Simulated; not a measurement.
Here is an unrelaxed guess for LaLu3O6.

```xyz
10
Lattice="3.8670 0.0000 0.0000 0.0000 6.0219 0.0000 0.0000 0.0000 6.6978" Properties=species:S:1:pos:R:3 pbc="T T T"
La    1.9335    4.5164    5.5815
Lu    1.9335    1.5055    1.1163
Lu    0.0000    1.5055    4.4652
Lu    0.0000    4.5164    2.2326
O     0.4834    0.0000    0.8372
O     2.4169    0.0000    4.1861
O     2.4169    0.0000    2.5117
O     0.4834    0.0000    5.8606
O     2.9002    0.0000    0.0000
O     0.9667    0.0000    3.3489
```

Theory: DFT PBE, scalar-relativistic, plane waves, PAW. Cutoff 420 eV; k points 4×4×4 on the computed 10-atom cell (Γ-centred); Gaussian smearing, width 0.10 eV; no spin polarisation.

The zero of energy is the elements' standard structures at the same level (O₂ as a molecule); no fitted shifts are applied.

Question: Estimate its pressure, forces and energy as it stands.

Answer: The pressure is 33.4 GPa (the mean over three directions, positive in compression), the largest force is 8.57 eV/Å, and the energy is −0.41 eV/atom against the elements. The shortest distance is 1.67 Å.

Question: How much does it gain on relaxing, and where does it end?

Answer: Relaxing gains about 2.9 eV/atom in 61 ionic steps and ends at −3.331 eV/atom on the finer mesh. The symmetry goes from P1 (No. 1) to Pm (No. 6). The volume per atom stays near 15.5 Å³. The shortest distance goes from 1.67 Å (O–O) to 2.09 Å (Lu–O). Conventional cell: a = 4.135 Å, b = 3.708 Å, c = 10.131 Å, β = 90.6°. La has 2 O at 2.22 Å, 3 O at 2.44–2.57 Å, 1 O at 3.42 Å, 2 La at 3.71 Å, 4 O at 3.83–3.89 Å and 8 Lu at 3.86–3.95 Å; Lu on its first site has 4 O at 2.09–2.21 Å, 1 O at 2.62 Å, 1 O at 3.41 Å, 2 O at 3.64 Å, 6 Lu at 3.69–3.83 Å and 4 La at 3.86 Å; around O on its first site lie 3 Lu at 2.21–2.26 Å and 1 Lu at 2.62 Å; 7 more sites not described.

The last run used a 6×6×4 mesh (in the run's order of axes) for its 10-atom cell and Gaussian smearing of 0.02 eV. The relaxation can't lower the symmetry of the start. Symmetry constrained the relaxation, so the result can be a saddle point.

Wall time of the runs with 10 atoms in the input, where recorded: PBE single point, 27 s; PBE cell relaxation (3 runs), 34 s to 29 min each. They ran on 4 threads of Intel Xeon at 2.5 GHz (Skylake/Cascade Lake). Launch command: `dft run input.yaml --threads 4 --pin off --max-ram 8192MiB --backend cpu --events-out ev --progress --plain --runs-dir out`. Each time covers all that its run computed. The hosts were shared, so the times are rough. The program was a development build.
